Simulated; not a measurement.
## What DFT gives for YAu

```
Au Y
1.0
     3.56436    0.00000    0.00000
     0.00000    3.56436    0.00000
     0.00000    0.00000    3.56436
Au Y
1 1
Direct
  0.00000 0.00000 0.00000
  0.50000 0.50000 0.50000
```

The numbers come from plane-wave PAW DFT: PBE, no spin polarisation, 420 eV, 9×9×9 Γ-centred k points, fermi-dirac occupations (width 0.1 eV). Nothing was relaxed.

Stress: The pressure is 3.2 GPa (compression positive), so with the atoms held at these fractions the cell would first expand.
Charges: Bader charges in e: Y +1.62, Au -1.62. In the mean Y gives up most and Au takes most.
Forces: The forces vanish by the symmetry of the sites.
Contacts: Au–Y at 3.09 Å: least valence density 0.19 e/Å³ and ELF 0.19 there. Au–Au at 3.56 Å: least valence density 0.14 e/Å³ and ELF 0.26 there. Y–Y at 3.56 Å: least valence density 0.08 e/Å³ and ELF 0.08 there. These are pseudo-fields; inside the PAW spheres they differ from the all-electron ones.
Electronic structure: It is a metal, with about 1.1 states/eV a cell as the mean within 0.25 eV of the Fermi level, mostly Y d (64 %).
Formation energy: -0.87 eV an atom against the elements' usual phases (free molecules for gases, crystals otherwise, with no correction for O₂ or N₂), so it is bound against them; other compounds may still compete. Relaxing would lower it.

Origin: a known structure type with other elements, at an estimated volume, so it need not be a known compound.

Time and hardware: the run behind this (2 atoms in its input) took 8.1 s on one thread (processor not recorded). The program was a development build.
